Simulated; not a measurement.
What DFT gives for Mg3Ir

```xyz
8
Lattice="4.6179 0.0704 -0.0134 -2.2479 3.8802 0.0810 -0.0242 0.1552 8.4691" Properties=species:S:1:pos:R:3 pbc="T T T"
Mg    0.0047    2.6365    4.8010
Ir    2.2314    1.2390    0.7668
Mg    0.0585    3.0495    8.0589
Mg    2.2124    1.4677    3.5436
Mg   -2.1186    3.8614    2.1588
Mg   -0.0247    0.1590    6.2150
Ir    0.0890    2.4960    2.2748
Mg    2.2988    1.5982    6.2507
```

Level: PBE, no spin polarisation; 420 eV; 5×5×2 (shifted by 0.5, 0.5, 0.5 steps) mesh; fermi-dirac occupations (width 0.1 eV); the program, fixed geometry.

(1) Describe some of the short contacts.

(2) Is the cell too large or too small?

(3) How is the charge shared?

(4) Metal or insulator?

Origin: a cell with a point defect, so it need not be a known compound. Caveats: the k mesh is coarse if the cell is a metal; atoms or cell far from equilibrium.

Cost: 110 s on 2 threads of Arm Neoverse N1 (shared host), peak memory 0.45 GiB (start from a saved density). The time holds forces, stress, Bader, DOS, ELF.

Answers

(1) Mg–Mg at 2.51 Å: least valence density 0.16 e/Å³ and ELF 0.41 there. Mg–Ir at 2.52 Å: least valence density 0.25 e/Å³ and ELF 0.11 there. Ir–Ir at 2.91 Å: least valence density 0.34 e/Å³ and ELF 0.34 there. These are pseudo-fields; inside the PAW spheres they differ from the all-electron ones.

(2) The pressure is 2.7 GPa (compression positive), so with the atoms held at these fractions the cell would first expand; the forces are large, so a full relaxation may end otherwise. The principal stresses -1.6, 1.6, 8.2 GPa differ, so its shape would change too.

(3) Bader charges in e: Mg -0.59 to +1.51, Ir -2.68 to -1.95. In the mean Mg gives up most and Ir takes most.

(4) It is a metal, with about 4.7 states/eV a cell as the mean within 0.25 eV of the Fermi level.
